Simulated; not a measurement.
A 10-atom cell of YScO₃ built on A-La2O3 (relaxed group P2_1/m), relaxed with r2SCAN. Space group P2_1/m (No. 11), monoclinic; a = 5.881 Å, b = 3.815 Å, c = 5.945 Å, β = 98.8° in the conventional setting, 13.18 Å³ an atom. Y is surrounded by 7 O at 2.27–2.47 Å; O is surrounded by 1 Sc at 2.00 Å and 3 Y at 2.30–2.35 Å; O is surrounded by 1 Sc at 2.10 Å and 3 Y at 2.27–2.47 Å; Sc is surrounded by 5 O at 2.00–2.12 Å; O is surrounded by 3 Sc at 2.03–2.12 Å and 1 Y at 2.31 Å.

```cif
data_structure
_symmetry_space_group_name_H-M 'P2_1/m'
_symmetry_Int_Tables_number 11
_cell_length_a 5.8814
_cell_length_b 3.8153
_cell_length_c 5.9446
_cell_angle_alpha 90.000
_cell_angle_beta 98.785
_cell_angle_gamma 90.000
_cell_volume 131.83
loop_
_atom_site_label
_atom_site_type_symbol
_atom_site_symmetry_multiplicity
_atom_site_Wyckoff_symbol
_atom_site_fract_x
_atom_site_fract_y
_atom_site_fract_z
_atom_site_occupancy
Y1 Y 2 e 0.94524 0.75000 0.75219 1
O1 O 2 e 0.87772 0.75000 0.35247 1
O2 O 2 e 0.21907 0.75000 0.06486 1
Sc1 Sc 2 e 0.46619 0.25000 0.71308 1
O3 O 2 e 0.44865 0.25000 0.35451 1
```

3 runs of a PAW code on this cell differ in the functional (and in the settings that go with it). Levels are in eV from each run's valence top; v1 is the last filled band, c1 the first empty one.

Run A, mean stress -0.9 GPa (compression positive):

| point | v2 | v1 | c1 | c2 |
| --- | --- | --- | --- | --- |
| Γ | -0.16 | -0.03 | 6.42 | 7.30 |
| Z | -0.47 | -0.47 | 6.75 | 6.75 |
| D | -0.30 | -0.30 | 6.83 | 6.83 |
| B | -0.31 | -0.19 | 7.55 | 7.69 |
| A | -0.24 | -0.10 | 7.05 | 7.65 |
| E | -0.32 | -0.32 | 7.33 | 7.33 |

Run B, mean stress -0.9 GPa (compression positive):

| point | v2 | v1 | c1 | c2 |
| --- | --- | --- | --- | --- |
| Γ | -0.17 | -0.03 | 5.69 | 6.53 |
| Z | -0.47 | -0.47 | 6.00 | 6.00 |
| D | -0.29 | -0.29 | 6.07 | 6.07 |
| B | -0.31 | -0.19 | 6.79 | 6.91 |
| A | -0.24 | -0.10 | 6.29 | 6.87 |
| E | -0.31 | -0.31 | 6.56 | 6.56 |

Run C, mean stress 0.0 GPa (compression positive):

| point | v2 | v1 | c1 | c2 |
| --- | --- | --- | --- | --- |
| Γ | -0.16 | -0.04 | 4.72 | 5.27 |
| Z | -0.45 | -0.45 | 4.83 | 4.83 |
| D | -0.27 | -0.27 | 4.88 | 4.88 |
| B | -0.27 | -0.17 | 5.59 | 5.66 |
| A | -0.22 | -0.10 | 5.16 | 5.57 |
| E | -0.29 | -0.29 | 5.31 | 5.31 |

**Question.** Match the runs to r2SCAN, HSE06, PBE0.

**Answer.** A is PBE0, B is HSE06, C is r2SCAN. In order of the gap: r2SCAN 4.72, HSE06 5.69, PBE0 6.42 eV. The stress vanishes for r2SCAN, which relaxed the cell.

Note: simulated data, non-magnetic, for a generated structure that need not be the stable one.

The runs are scalar-relativistic, without spin-orbit coupling.

The stress of a hybrid is loosely converged in these runs.

The meshes of the hybrids are coarse, so their gaps aren't converged to the digits shown.

Wall-clock times with 10 atoms in the input: PBE band structure, 7.8 s; r2SCAN single point, 13 s; r2SCAN relaxation, 85 s; PBE relaxation, 2.1 min; PBE0 single point, 2.9 min; HSE06 single point, 2.9 min. They ran on 4 threads of Arm Neoverse V2. Launch command: `dft run input.yaml --threads 4 --pin off --max-ram 6451MiB --backend cpu --events-out ev --progress --plain --runs-dir out`. The times give a sense of scale, and aren't a controlled comparison. The hosts were shared, so the times are rough. The program was a development build.
